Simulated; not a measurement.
Structure search: one Al₄Ni candidate

Method: DFT PBE, scalar-relativistic, plane waves, PAW. Cutoff 420 eV, Gaussian smearing, Γ-centred meshes. Cell and atoms relax first on a coarse mesh, the cell is then made exact in the group found at 0.06 to 0.08 Å, and last on a converged mesh; the steps can't lower the symmetry of their start. Collinear spin, starting moments Ni 2.0 μB; the moments died out early, so the last step has no spin.

The guess for Al₄Ni was made by a generator: species swapped into a database cell of NiHg4 (Im-3m, No. 229), with Al on the Hg sites. Its size is a rough estimate.

```
Al Ni
1.0
    -2.58939    2.58939    2.58939
     2.58939   -2.58939    2.58939
     2.58939    2.58939   -2.58939
Al Ni
4 1
Direct
  0.00000 0.00000 0.50000
  0.50000 0.00000 0.00000
  0.50000 0.50000 0.50000
  0.00000 0.50000 0.00000
  0.00000 0.00000 0.00000
```

Energies over the elements count from the elements' standard structures at the same level, with no fitted energy shifts.

**Question.** Which structure results?

**Answer.** The symmetry stays Im-3m (No. 229). The volume per atom grows by 26.1 %, from 13.9 to 17.5 Å³. The shortest distance goes from 2.24 Å (Al–Ni) to 2.42 Å (Al–Ni). Conventional cell: a = 5.594 Å. Around Al lie 2 Ni at 2.42 Å and 6 Al at 2.80 Å; Ni is surrounded by 8 Al at 2.42 Å.

```
Al Ni
1.0
    -2.79716    2.79716    2.79716
     2.79716   -2.79716    2.79716
     2.79716    2.79716   -2.79716
Al Ni
4 1
Direct
  0.00000 0.00000 0.50000
  0.50000 0.00000 0.00000
  0.50000 0.50000 0.50000
  0.00000 0.50000 0.00000
  0.00000 0.00000 0.00000
```

**Question.** Give its energy and gap.

**Answer.** The formation energy is −0.09 eV/atom and the gap on the 8×8×8 mesh of the 5-atom cell is 0 eV (a metal).

The last run used Gaussian smearing of 0.10 eV. Trial moments died out on the coarse mesh, so the last step has no spin; another magnetic start might hold. Symmetry constrained the relaxation, so the result can be a saddle point. Another cell of the same search, in P4/nmm, lies 147 meV/atom lower, so this cell isn't the stable form at this level.

Timing: 3 of the runs behind this (PBE cell relaxation; inputs of 5 to 10 atoms) took 8.9 s to 3 min of wall time each, on one thread of Intel Xeon Platinum 8375C (Ice Lake). Launch command: `dft run input.yaml --threads 1 --pin off --max-ram 2560MiB --backend cpu --events-out ev --progress --plain --runs-dir out`. The hosts were shared, and the program was a development build.
